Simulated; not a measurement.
## Relaxing cadmium (A15)

Level of theory: DFT, r2SCAN, plane waves (500 eV) with PAW, scalar-relativistic. (PAW data from PBE, frozen cores regenerated.)

k-point mesh 5×5×5, Fermi-Dirac smearing 0.1 eV, no spin polarisation. Cell and atoms relax.

Starting structure:

```yaml
crystal:
  lattice:
    - [5.5686472891, 0.0, 0.0]
    - [0.0, 5.5686472891, 0.0]
    - [0.0, 0.0, 5.5686472891]
  atoms:
    - { symbol: Cd, position: [0.0, 0.0, 0.0] }
    - { symbol: Cd, position: [0.5, 0.5, 0.5] }
    - { symbol: Cd, position: [0.25, 0.0, 0.5] }
    - { symbol: Cd, position: [0.75, 0.0, 0.5] }
    - { symbol: Cd, position: [0.5, 0.25, 0.0] }
    - { symbol: Cd, position: [0.5, 0.75, 0.0] }
    - { symbol: Cd, position: [0.0, 0.5, 0.25] }
    - { symbol: Cd, position: [0.0, 0.5, 0.75] }
hamiltonian:
  xc: r2scan
  pseudopotentials:
    kind: paw
    paw:
      Cd: "pseudopotentials/Cd.paw"
basis:
  ecutwfc: 500
  fft_grid_basis: typed
kpoints:
  mp_grid: { grid: [5, 5, 5], shift: [0, 0, 0] }
magnetization:
  spin_polarized: false
scf:
  occupations: { method: fermi_dirac, width: 0.1 }
relax:
  max_steps: 60
  f_tol: 0.01
  cell: {}
```

What cell does the relaxation end in?

Pm-3n with a = 5.604 Å; 22.00 Å³ per atom against 21.59 at the start (1.9 %).

How much energy does the relaxation gain?

1.3 meV per atom.

Cost: the r2SCAN relaxation behind this (8 atoms in its input) took 56 s of wall time on 2 threads (processor not recorded). The program was a development build.
